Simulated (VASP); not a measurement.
The system is NdN.

```
Nd N
1.0
     3.38628    0.00000    0.00000
    -1.69314    2.93260    0.00000
     0.00000    0.00000    3.30484
Nd N
1 1
Cartesian
  0.0000 0.0000 0.0000
  1.6931 0.9775 1.6524
```

The cell comes from a database or a generator and needn't be the stable form of this composition.

Base run:

```yaml
Program: VASP 6.6.1
Functional: r2SCAN
Potentials_or_basis: VASP PAW PBE potentials, release 64 (Nd, N)
Cutoff: 520 eV
k_mesh: 6 × 6 × 6
Occupations: gaussian, width 0.05 eV
Spin: collinear spin, zero start
Starting_moments: "[0.0, 0.0] μB"
Hubbard_terms: Nd f U = 8 eV
```

Its results: band gap on the k mesh none (metal or under the smearing width); pressure 0.7 GPa; net moment -3.00 μB per cell; site moments Nd -2.90; N +0.23 μB.

Problem. The run is repeated on the same cell with these changes: spin from collinear spin, zero start to collinear spin, random start; moments at the start from [0.0, 0.0] to [-0.77, 0.0]. What comes out?

Solution. Band gap on the k mesh 0.15 eV, indirect (least direct gap 0.36 eV); pressure -0.2 GPa; net moment -3.00 μB per cell; site moments Nd -2.78; N +0.10 μB.

Caveats: the magnetic or orbital state may not be the lowest; the PAW data sets were made with another functional, which shifts forces and pressure a little; spin-orbit coupling is left out, which moves the levels of the heavy elements.

A k mesh can miss the band edges.

Not every run made on this cell is shown here.

Of two timed runs behind this (r2SCAN+U single point; inputs of 2 atoms), the shorter took 8.4 min of wall time and the longer 8.8 min, on one MPI rank of Intel Xeon Platinum 8488C (Sapphire Rapids). Launch command: `mpirun -np 1 vasp_std > vasp.out`. The hosts were shared with other jobs.
